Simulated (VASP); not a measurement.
Runs of VASP 6.6.1 on TeWSe. The cell holds a sheet with vacuum, 3 atoms: a = 3.359 Å, b = 3.359 Å, c = 19.480 Å, α = 90.00°, β = 90.00°, γ = 120.00°. The cell was built by a generator and needn't be a form met in nature.

| task | level | spin | cell | k mesh | cutoff (eV) | dipole correction | grid for exact exchange (PRECFOCK) | screening parameter | gap on the mesh (eV) | largest force (eV/Å) |
| --- | --- | --- | --- | --- | --- | --- | --- | --- | --- | --- |
| work function | PBEsol | off | P3m1, 63.45 Å³/atom | 12 × 12 × 1 | 520 | yes | - | - | 1.50 | (a) |
| work function | HSE06 | off | P3m1, 63.45 Å³/atom | 6 × 6 × 1 | 520 | yes | Fast | 0.2 1/A | 1.97 | 0.19 |
| relaxation of cell and atoms | PBEsol+D4 | off | relaxed | 12 × 12 × 1 | 600 | no | - | - | 1.50 | - |
| work function | PBEsol | non-collinear, zero start, SOC | P3m1, 63.45 Å³/atom | 12 × 12 × 1 | 520 | yes | - | - | - | 0.10 |

Alike in all rows: potentials or basis VASP PAW PBE potentials, release 64 (Se, W_sv, Te); smearing gaussian 0.03 eV.

**Question.** Fill in the values left out.

**Answer.** (a) 0.06.

Caveats: the PAW data sets were made with another functional, which shifts forces and pressure a little; spin-orbit coupling is left out, which moves the levels of the heavy elements (some runs).

A k mesh can miss the band edges, and rows without SOC leave out spin-orbit coupling on Se, Te, W.

Cost: 4 timed runs behind this needed 24 s to 2.8 min of wall time each, on 4 MPI ranks of Intel Xeon 6975P-C (Granite Rapids). Of these: PBEsol+D4 cell relaxation, 86 s. Launch command of the longest: `mpirun -np 4 vasp_ncl > vasp.out`. The hosts were shared with other jobs.
